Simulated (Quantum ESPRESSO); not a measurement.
Ni2C, a slab with vacuum:

```xyz
6
Lattice="2.4920 0.0000 0.0000 -1.2460 2.1581 0.0000 0.0000 0.0000 22.9020" Properties=species:S:1:pos:R:3 pbc="T T T"
Ni    0.0000    0.0000    6.5000
Ni    0.0000    1.4388    8.5340
Ni    1.2460    0.7194   10.5680
Ni    0.0000    0.0000   12.6020
C     0.0000    0.0000   16.4020
C     0.0000    1.4388   16.4020
```

The cell was built by a generator and needn't be a form met in nature.

Base run:

- Program: Quantum ESPRESSO 7.5
- Functional: optB86b-vdW
- Potentials or basis: SSSP 1.3 efficiency PBE
- Cutoff: 748 eV
- Density cutoff: 5987 eV
- k mesh: 10 × 10 × 1
- Occupations: cold, width 0.15 eV
- Spin: collinear spin, ferromagnetic start
- Starting moments: [1.0, 1.0, 1.0, 1.0, 0.0, 0.0] μB

Its results: band gap on the k mesh none (metal or under the smearing width); net moment 2.91 μB per cell; site moments Ni +0.77; C -0.00, +0.00 μB; largest force 0.400 eV/Å.

Task: The run is repeated on the same cell with these changes: functional from optB86b-vdW to LDA; potentials or basis from SSSP 1.3 efficiency PBE to PseudoDojo 0.4.1 SR LDA standard; cutoff from 748 eV to 1333 eV; density cutoff from 5987 eV to 5333 eV. What comes out?

Result: Band gap on the k mesh none (metal or under the smearing width); net moment 2.70 μB per cell; site moments Ni +0.70, +0.72; C -0.00, +0.00 μB; largest force 0.776 eV/Å.

Caveats: the potentials were made for another functional, which shifts forces and pressure (some runs).

Wall time of the runs with 6 atoms in the input: LDA single point, 7.6 min; optB86b-vdW single point, 10 min. They ran on one thread of Intel Xeon 6975P-C (Granite Rapids). Launch command: `OMP_NUM_THREADS=1 pw.x -in pw.in > pw.out`. The times give a sense of scale, and aren't a controlled comparison. The hosts were shared, so the times are rough.
